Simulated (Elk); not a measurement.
## Band table of Cu (bcc type), speed of light × 1.5

```xyz
1
Lattice="-1.3959 1.3959 1.3959 1.3959 -1.3959 1.3959 1.3959 1.3959 -1.3959" Properties=species:S:1:pos:R:3 pbc="T T T"
Cu    0.0000    0.0000    0.0000
```

The cell is a prototype at a set volume, not relaxed; it needn't be the stable phase.

Level of theory: DFT with LDA, scalar-relativistic, in Elk 11.2.3 (with local patches); a Γ-centred 19×19×19 k mesh, Fermi–Dirac smearing of 0.082 eV, R·Kmax = 7.5, lmax = 8, sphere radii Cu 2.17 bohr, no spin polarisation. all-electron APW+lo with Dirac cores.

This run: bcc, speed of light scaled by 1.5.

The speed of light is scaled for the sake of the experiment; factors under 1 make relativity stronger than in nature.

Elk's basis wasn't converged run by run.

Path points, in fractions of the reciprocal vectors: Γ (0.000, 0.000, 0.000), H (0.500, -0.500, 0.500), N (0.000, 0.000, 0.500), P (0.250, 0.250, 0.250). The distance column jumps between branches of the path. Levels in eV from the Fermi level; bands 4 to 10, counted from the lowest band of the run. The gap is zero.

```
# k(1/Å) point b4 b5 b6 b7 b8 b9 b10
0.000 Γ -9.91 -3.46 -3.46 -3.46 -2.29 -2.29 27.54
0.322 - -9.50 -3.45 -3.45 -3.38 -2.42 -2.24 24.12
0.643 - -8.31 -3.42 -3.42 -3.13 -2.81 -2.10 20.61
0.965 - -6.61 -3.39 -3.27 -3.27 -2.77 -1.77 17.12
1.286 - -5.20 -4.04 -2.92 -2.92 -2.36 -0.61 13.82
1.608 - -4.89 -4.63 -2.41 -2.41 -1.98 2.17 11.12
1.929 - -5.08 -5.04 -1.88 -1.88 -1.73 5.92 9.25
2.251 H -5.19 -5.19 -1.64 -1.64 -1.64 8.56 8.56
2.569 - -5.07 -5.06 -1.99 -1.89 -1.62 7.09 7.59
2.887 - -4.81 -4.66 -2.75 -2.45 -1.58 4.66 6.21
3.205 - -4.91 -3.97 -3.53 -2.70 -1.51 2.36 5.37
3.524 - -5.36 -4.08 -3.00 -2.48 -1.47 0.38 4.99
3.842 N -5.58 -4.28 -2.32 -2.16 -1.45 -0.80 4.89
4.160 - -5.75 -4.20 -2.43 -2.18 -2.14 -1.68 7.25
4.479 - -6.77 -4.00 -3.42 -2.44 -2.22 -2.22 11.78
4.797 - -8.35 -3.75 -3.52 -2.83 -2.47 -2.25 17.13
5.115 - -9.51 -3.54 -3.47 -3.30 -2.37 -2.29 22.96
5.433 Γ -9.91 -3.46 -3.46 -3.46 -2.29 -2.29 27.54
5.758 - -9.49 -3.52 -3.52 -3.26 -2.32 -2.32 23.71
6.083 - -8.29 -3.72 -3.72 -2.66 -2.35 -2.35 19.04
6.408 - -6.54 -4.02 -4.02 -2.31 -2.31 -1.66 15.01
6.733 - -4.88 -4.25 -4.25 -2.23 -2.23 0.05 11.65
7.058 - -4.31 -4.31 -4.13 -2.15 -2.15 2.99 8.93
7.382 P -4.21 -4.21 -4.21 -2.12 -2.12 6.85 6.85
7.707 - -4.53 -4.05 -4.05 -2.16 -2.16 5.49 5.49
8.032 - -4.55 -4.02 -4.02 -2.19 -2.19 4.96 4.96
8.357 - -4.27 -4.27 -4.04 -2.10 -2.10 5.28 5.28
8.682 - -4.70 -4.70 -3.09 -1.90 -1.90 6.28 6.28
9.007 - -5.05 -5.05 -2.09 -1.71 -1.71 7.68 7.68
9.331 H -5.19 -5.19 -1.64 -1.64 -1.64 8.56 8.56
11.281 P -4.21 -4.21 -4.21 -2.12 -2.12 6.85 6.85
11.562 - -4.43 -4.35 -3.87 -2.17 -2.13 4.40 6.01
11.843 - -4.94 -4.35 -3.27 -2.24 -2.14 2.26 5.30
12.125 - -5.40 -4.30 -2.38 -2.30 -2.15 0.44 4.98
12.406 N -5.58 -4.28 -2.32 -2.16 -1.45 -0.80 4.89
```

Cost: the Elk run behind this took 19 s on one thread of Intel Xeon Platinum 8488C (Sapphire Rapids). Command: `OMP_NUM_THREADS=1 elk`. The host was shared, so the time is rough.
